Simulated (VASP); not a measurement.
# Ni: electric field gradients

Ni, P6_3/mmc (no. 194), 2 atoms in the cell. PBE, electric field gradients; PAW potentials Ni (PBE set).

## Input

INCAR:
```
SYSTEM = Ni
GGA      = PE             ! functional
PREC     = Accurate       ! precision mode
ENCUT    = 700            ! plane-wave cutoff, eV
EDIFF    = 1E-8           ! SCF threshold, eV
LREAL    = .False.        ! projectors in reciprocal space
LASPH    = .True.         ! aspherical terms in the spheres
ALGO     = Normal         ! electronic algorithm
NELM     = 120            ! most SCF steps
LWAVE    = .False.        ! write WAVECAR
LCHARG   = .False.        ! write CHGCAR
ISMEAR   = 1              ! smearing method
SIGMA    = 0.05           ! smearing width, eV
ISPIN    = 2              ! spin polarisation
MAGMOM   = 1 1            ! initial moments
LORBIT   = 11             ! projections on sites
LMAXMIX  = 4              ! l up to which the mixer works
LEFG     = .True.       
QUAD_EFG = 162          
KPAR     = 2             
```

KPOINTS:
```
Automatic mesh
0
Gamma
  25 25 13
  0 0 0
```

POSCAR:
```
Ni
1.0
    2.4480228978      0.0000000000      0.0000000000
   -1.2240114489      2.1200500186      0.0000000000
    0.0000000000      0.0000000000      4.0728075700
Ni
2
Direct
    0.6666666667      0.3333333333      0.7500000000
    0.3333333333      0.6666666667      0.2500000000
```

Commands:
```
cat potpaw_PBE.64/Ni/POTCAR > POTCAR
mpirun -np 2 vasp_std > vasp.out
```

## Result

Field gradients:

| Atoms | Vzz (V/Å²) | Cq (MHz) | Asymmetry |
|---|---|---|---|
| Ni1, Ni2 | -5.29 | -2.07 | 0.00 |

Isotopes: Ni-61.

VASP 6.6.1 took 231 s on 2 cores (Intel Xeon Platinum 8488C (Sapphire Rapids)), a shared host.
